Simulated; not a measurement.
The elements of this relaxed trial crystal are hidden behind letters.

```
lattice vectors (Å)
   4.8017    0.0000    0.0000
   0.0000    4.8017    0.0000
   0.0000    0.0000    5.0552
fractional positions
X 0.2506 0.2506 0.2517
X 0.7494 0.7494 0.2517
X 0.7494 0.2506 0.7483
X 0.2506 0.7494 0.7483
Z 0.0000 0.0000 0.0000
Z 0.0000 0.0000 0.5000
Z 0.5000 0.5000 0.0000
```

The calculation used an electronic-structure code, DFT PBE, scalar-relativistic, plane waves, PAW. Settings of the last relaxation (7-atom cell): 420 eV, 6×6×6 k points, Gaussian smearing of 0.10 eV, no spin polarisation.

| Quantity | Value |
| --- | --- |
| Space group | P-42m (No. 111) |
| Conventional cell | a = 4.802 Å, c = 5.055 Å |
| Volume per atom | 16.65 Å³ |
| Density | 10.86 g/cm³ |
| Energy over the elements | −2.01 eV/atom |
| Gap on the 6×6×6 mesh of the 7-atom cell | 0 eV (a metal) |

Energies are uncorrected and count from the elements' standard states at the same level.

Task: X is a d-block element of period 6 and Z is a p-block element of period 2. Which elements are they?

Result: X = Hf, Z = O, so the formula is Hf4O3. Density times volume gives a mean mass of 10.86 × 16.65/1.6605 = 108.9 u per atom, and this set has 108.9 u. Around Hf lie 3 O at 2.11–2.12 Å; O on its first site has 4 Hf at 2.12 Å and 2 O at 2.53 Å; O on its second site has 4 Hf at 2.11 Å and 2 O at 2.53 Å; 1 more site not described. Other sets within the hints have nearly the same mass, so mass alone doesn't settle it; this one was computed.

These runs have no spin–orbit coupling, which can matter for Hf. A later test with randomly moved atoms came back to the same energy, though modes that don't fit the test's cell weren't probed.

Cost: of two of the runs behind this (PBE cell relaxation; inputs of 7 atoms), the shorter took 89 s of wall time and the longer 3.5 min, on one thread of Arm Neoverse V2. Launch command: `dft run input.yaml --threads 1 --pin off --max-ram 2560MiB --backend cpu --events-out ev --progress --plain --runs-dir out`. The hosts were shared, so the times are rough. The program was a development build.
